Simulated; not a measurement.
Ribbons are cut from the relaxed PtSe2 monolayer (P-3m1, bond 2.53 Å, gap on the mesh 1.41 eV); N counts dimer lines (armchair) or zigzag chains, and the edge energy is per length, the mean of both edges over the sheet.

Theory: DFT PBE, scalar-relativistic, plane waves, PAW.

Cutoff 420 eV, Gaussian smearing of 0.05 eV, energies at zero smearing, symmetry of each start kept, collinear spin where a moment is listed.

```csv
start,atoms,k mesh,edge energy (eV/Å),period (Å),gap on the mesh (eV),size of the moment (μB per cell)
"zigzag, N = 4, edge spins started parallel",12,1×1×14,0.291,3.703,0.10,0.01
"armchair, N = 5",15,1×1×5,0.363,6.348,0.06,-
```

Spin-orbit coupling is left out, which matters for the bands of heavy elements. An odd mesh misses points on the zone edge, so a gap read on it can be too wide.

Gaps under about 0.2 eV rest on few k points and may close between them. Edges run without spin may have a lower magnetic state.

Run times: 3 timed runs behind this (PBE cell relaxation; inputs of 3 to 15 atoms) took 9.9 s to 5.4 min of wall time each, on 4 threads of Intel Xeon 6975P-C (Granite Rapids). The hosts were shared, and the program was a development build.
